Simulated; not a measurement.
An input:

```yaml
crystal:
  lattice:
    - [-1.5864531609, 1.5864531609, 1.5864531609]
    - [1.5864531609, -1.5864531609, 1.5864531609]
    - [1.5864531609, 1.5864531609, -1.5864531609]
  atoms:
    - { symbol: Mo, position: [0.0, 0.0, 0.0] }
hamiltonian:
  xc: revpbe
  pseudopotentials:
    kind: paw
    paw:
      Mo: "pseudopotentials/Mo.paw"
basis:
  ecutwfc: 420
  fft_grid_basis: typed
kpoints:
  mp_grid: { grid: [23, 23, 23], shift: [0, 0, 0] }
magnetization:
  spin_polarized: false
scf:
  occupations: { method: fermi_dirac, width: 0.1 }
```

and its output:

```
Engine: dft, x86_64-unknown-linux-gnu
Pseudopotentials: kind: paw
Pseudopotential: Mo, paw, valence charge 14, recommended cutoff 420 eV (normal) 
Functional definition: revPBE
  parameter kappa = 1.245
  parameter beta = 0.06672455060314922
  exchange = pbe_x(kappa = kappa, mu = beta*pi^2/3)
  correlation = pbe_c(beta = beta)
Crystal: 1 atoms, lattice volume = 15.971 Å³
Basis set: ecut = 420 eV, 321 PW (Γ)
Bands: 11, of which v1, the nominal top of the filled ones, is band 7 counted from 1 (6 counted from 0)
Symmetry: 48 space group operations
Space group: Im-3m (ITA 229), of the structure as read, at distance tolerance 2.5e-5 Å
k-points: 364 of 12167
Non-local potential: Mo, projectors of the file, l = 0: 3, l = 1: 2, l = 2: 2, l = 3: 1
PAW form: soft (Blöchl's): semilocal exchange-correlation on the pseudo side does not see the compensation charge
PAW frozen core: Mo, regenerated for the run's functional, and the local potential with it (the file was generated under x = pbe(κ = 0.804, μ = 0.2195149727645171), c = pbe(β = 0.06672455060314922))
PAW one-centre angular grid: Mo, 590 points (default); XC on 64 Gauss nodes
Initial density: superposition of atomic densities (neutral atoms: chi_scale 0, normalization atom), corrected by the library's trained network
Initial wavefunctions: pseudopotential atomic-orbital guess
Functional: x = revpbe(κ = 1.245, μ = 0.2195149727645171), c = pbe(β = 0.06672455060314922)
SCF iter   1: F=—  HF=-4961.020319 eV  |F-HF|=—  |Δ(HF+E_count)|=         —  Δρ=2.41e-3  dr2=5.15e-4  ethr=1.77e-3  ⟨swp⟩=5.0  Hψ=23264  notcnv=0
SCF iter   2: F=—  HF=-4961.020346 eV  |F-HF|=—  |Δ(HF+E_count)|=   2.71e-5  Δρ=1.19e-3  dr2=9.51e-5  ethr=3.68e-6  ⟨swp⟩=2.7  Hψ=9242  notcnv=0
SCF iter   3: F=—  HF=-4961.020376 eV  |F-HF|=—  |Δ(HF+E_count)|=   3.01e-5  Δρ=2.96e-4  dr2=1.09e-5  ethr=6.80e-7  ⟨swp⟩=2.0  Hψ=6546  notcnv=0
SCF iter   4: F=—  HF=-4961.020375 eV  |F-HF|=—  |Δ(HF+E_count)|=   1.41e-6  Δρ=5.86e-5  dr2=1.91e-7  ethr=7.77e-8  ⟨swp⟩=2.3  Hψ=5329  notcnv=0
iter 5 did not close the SCF: its close was put off for the readings that it lacked (scf_convergence_deferred on its scf_iter line)
SCF iter   5: F=-4961.020375 eV  HF=-4961.020375 eV  |F-HF|=2.46e-9  |Δ(HF+E_count)|=   4.63e-8  Δρ=8.17e-6  dr2=4.74e-9  ethr=1.37e-9  ⟨swp⟩=2.2  Hψ=6553  notcnv=0
SCF iter   6: F=-4961.020375 eV  HF=-4961.020375 eV  |F-HF|=3.67e-10  |Δ(HF+E_count)|=  4.76e-10  Δρ=3.13e-6  dr2=5.39e-10  ethr=3.39e-11  ⟨swp⟩=1.0  Hψ=12321  notcnv=0
SCF 1 converged in 6 iterations: F = -4961.020375 eV  dr2 = 5.39e-10
SCF converged after 6 iterations
Free energy (F): -4961.020375 eV
Harris-Foulkes:  -4961.020375 eV  (|F-HF|=3.67e-10)
Internal energy: -4961.000728 eV  (E = F + TS)
E sigma→0 (E₀):  -4961.010551 eV
Entropy (-TS):   -0.019647 eV (-19.647 meV/atom)
Fermi energy:    20.630403 eV
--- Per-component energies (eV) ---
  E_band       = -61.200316
  E_kinetic    = 440.102019
  E_local      = -798.550825  (includes V_loc(G=0)·N_el)
  E_nonlocal   = 141.799242
  E_hartree    = 263.696240
  E_xc         = -183.464001
  E_vxc        = -228.764058  (∫ρ·V_xc dr)
  E_paw        = -3205.951384  (= ΣΔE_a)
  E_vpaw       = -143.178693  (= ΣTr[D̂ρ^β])
  E_aug_tail   = 0.000046  (compensation charges beyond the density's cutoff)
  E_ewald      = -1618.566477
  E_core_change = -0.065588  (= ΣΔE_core)
  E_smearing   = -0.019647  (= −TS)
  E_closure    = 0.000000  (closes the sum)
  Σ components = -4961.020375   (vs F -4961.020375, Δ=0.00e0)
```

Cost: the run behind this took 5.6 s (wall time) on one thread (processor not recorded). The program was a development build.
